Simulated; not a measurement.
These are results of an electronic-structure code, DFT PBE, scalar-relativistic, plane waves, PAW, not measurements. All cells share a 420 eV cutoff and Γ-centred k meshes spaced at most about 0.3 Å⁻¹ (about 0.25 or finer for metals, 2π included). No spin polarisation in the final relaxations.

All energies are static (0 K, no zero-point motion).

Two forms of Ga2TeO3 were relaxed alike.

A.

```
Ga Te O
1.0
     5.59170    0.00000    0.00000
    -2.79585    4.84256    0.00000
     0.00000    0.00000    2.79619
Ga Te O
2 1 3
Direct
  0.33333 0.66667 0.00000
  0.66667 0.33333 0.00000
  0.00000 0.00000 0.00000
  0.50000 0.00000 0.50000
  0.50000 0.50000 0.50000
  0.00000 0.50000 0.50000
```

B.

```
Ga Te O
1.0
     3.59535    0.00000    0.00000
     0.00000    3.59535    0.00000
     0.00000    0.00000    6.67907
Ga Te O
2 1 3
Direct
  0.00000 0.50000 0.13785
  0.50000 0.00000 0.86215
  0.00000 0.00000 0.50000
  0.50000 0.50000 0.00000
  0.00000 0.00000 0.00000
  0.50000 0.50000 0.50000
```

**Question.** Which would you expect to be lower, and how large is the difference?

**Answer.** B is lower, by 136 meV/atom. A has space group P6/mmm (No. 191), 12.6 Å³/atom and no gap on its mesh; B has space group P-4m2 (No. 115), 14.4 Å³/atom and no gap. Counting O or Te atoms around Ga (for each partner element, those within 1.25 times its shortest distance or 1.15 times the sum of covalent radii, where it is the nearest in units of that sum or under 1.3), A has Ga 9 and B has Ga 6. A holds Te–Te chains (shortest 2.80 Å); in B the shortest Te–Te distance is 3.60 Å. The lower one is the more open, so pressure narrows the difference. Both come from invented guesses. A third cell relaxed alike, in Cmmm, lies 128 meV/atom below the lower of the two.

Spin–orbit coupling, which can matter for Te, is left out. Cells relaxed within their symmetry can be saddle points.

Run times: 3 of the runs behind this (PBE cell relaxation; inputs of 6 atoms) needed 75 s to 2.3 min of wall time each, on one thread of AMD EPYC 7R43 (Zen 3). Launch command: `dft run input.yaml --threads 1 --pin off --max-ram 2560MiB --backend cpu --events-out ev --progress --plain --runs-dir out`. The hosts were shared with other jobs. The program was a development build.
